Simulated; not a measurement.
An input and the part of its output that reports the observables at the nuclei.

The cell is an entry of the Crystallography Open Database (COD), relaxed with PBE at fixed cell and then changed (volume scaled by 0.96, ions relaxed).

```yaml
crystal:
  lattice:
    - [4.240898283, 0.0, 0.0]
    - [-2.1204491415, 3.672725648, 0.0]
    - [0.0, 0.0, 6.9152586564]
  atoms:
    - { symbol: Cd, position: [0.3333333333, 0.6666666667, 0.0004794859] }
    - { symbol: Cd, position: [0.6666666667, 0.3333333333, 0.5004794859] }
    - { symbol: Se, position: [0.3333333333, 0.6666666667, 0.3763105141] }
    - { symbol: Se, position: [0.6666666667, 0.3333333333, 0.8763105141] }
kpoints:
  mp_grid: { grid: [12, 12, 6] }
scf:
  occupations: { method: fermi_dirac, width: 0.02 }
hamiltonian:
  xc: pbe
  pseudopotentials: { kind: paw }
output:
  forces: true
  stress: true
  populations: true
  efg: { contact_densities: true }
relax:
  f_tol: 0.02
  max_steps: 60
```

```sh
dft run input.yaml --threads 1 --pin off --max-ram 3072MiB --backend cpu --events-out ev --progress --plain --runs-dir out
```

The run relaxes the ions first, and the block belongs to the relaxed positions.

Of the output, the block on the nuclei alone is shown; the set-up, the SCF iterations, energies, forces and stress are cut. One atom of each set with nearly equal values is shown.

```
--- PAW observables at the nuclei: V_zz in 10²¹ V/m², potentials from the cell's mean, atoms counted from 1 ---
  atom   1  Cd V_zz =    +0.162339   η = 0.0000   by run symmetry: allowed
            electrostatic potential = -7704.855488 V   contact ρ = 1035911.997850 e/Å³
  atom   3  Se V_zz =    +0.158738   η = 0.0000   by run symmetry: allowed
            electrostatic potential = -4710.486264 V   contact ρ = 262875.290161 e/Å³
```

The relaxation (2 steps) took 35 s of wall time (33 s of CPU time) and 0.66 GiB at its peak, on 1 thread of Intel Xeon Platinum 8375C CPU @ 2.90GHz (Ice Lake) (x86_64; 16 cores open to the job, memory cap 3.0 GiB, no GPU), a shared host with a load of 0.3 a core.

Without spin–orbit coupling (the program notes it for Cd) the gradients can shift by some per cent, and by up to a factor of two, as the program warns. At this changed cell the PBE pressure is 6 GPa.
